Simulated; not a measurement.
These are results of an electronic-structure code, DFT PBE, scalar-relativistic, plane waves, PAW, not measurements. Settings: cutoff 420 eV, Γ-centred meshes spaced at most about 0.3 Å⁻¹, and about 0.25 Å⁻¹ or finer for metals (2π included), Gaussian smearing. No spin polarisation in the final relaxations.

These are static total energies at zero pressure. All come from trial cells, and lower structures may exist.

Question: Order these relaxed structures of As2Se by energy, lowest first, with the energy over the lowest of them.
A. Space group F-43m (No. 216), cubic, a = 6.520 Å. As on its first site has 4 Se at 2.82 Å and 4 As at 2.82 Å; As on its second site is surrounded by 4 As at 2.82 Å and 6 Se at 3.26 Å; around Se lie 4 As at 2.82 Å and 6 As at 3.26 Å.
B. Space group P4/mmm (No. 123), tetragonal, a = 3.920 Å, c = 4.432 Å. As is surrounded by 4 As at 2.77 Å and 4 Se at 2.96 Å; around Se lie 8 As at 2.96 Å.
C. Space group Fd-3m (No. 227), cubic, a = 7.876 Å. Around As lie 6 As at 2.78 Å and 6 Se at 3.27 Å; Se is surrounded by 12 As at 3.27 Å and 4 Se at 3.41 Å.
D. Space group R-3m (No. 166), trigonal, a = 3.745 Å, c = 16.048 Å. As is surrounded by 3 As at 2.70 Å, 3 Se at 2.86 Å and 1 Se at 3.48 Å; Se is surrounded by 6 As at 2.86 Å, 2 As at 3.48 Å and 6 Se at 3.75 Å.

Answer: D (0 meV/atom), B (118 meV/atom), A (203 meV/atom), C (395 meV/atom). Forms: D anti-cadmium chloride type, R-3m; B P4/mmm; A F-43m; C Fd-3m. Counting Se atoms around As (those within 1.25 times the shortest such distance or 1.15 times the sum of covalent radii, 1.27 where that leaves under three; a plus sign parts nearer from farther groups; the shortest distance is added where it exceeds 1.18 times the sum of covalent radii; a slash parts the counts of unlike sites): D has As 3+1 from 2.9 Å; B has As 4 from 3.0 Å; A has As 4 from 2.8 Å/6 from 3.3 Å; C has As 6 from 3.3 Å. Even the lowest lies +0.22 eV/atom against the elements.

Cells relaxed within their symmetry can be saddle points. Some candidate types were left out of the draw beforehand, so a known form may be missing.

Cost: 4 of the runs behind this (PBE cell relaxation; inputs of 3 to 6 atoms) needed 1.8 to 3.2 min of wall time each, on one thread of Intel Xeon at 2.5 GHz (Skylake/Cascade Lake). Launch command: `dft run input.yaml --threads 1 --pin off --max-ram 2560MiB --backend cpu --events-out ev --progress --plain --runs-dir out`. The hosts were shared, and the program was a development build.
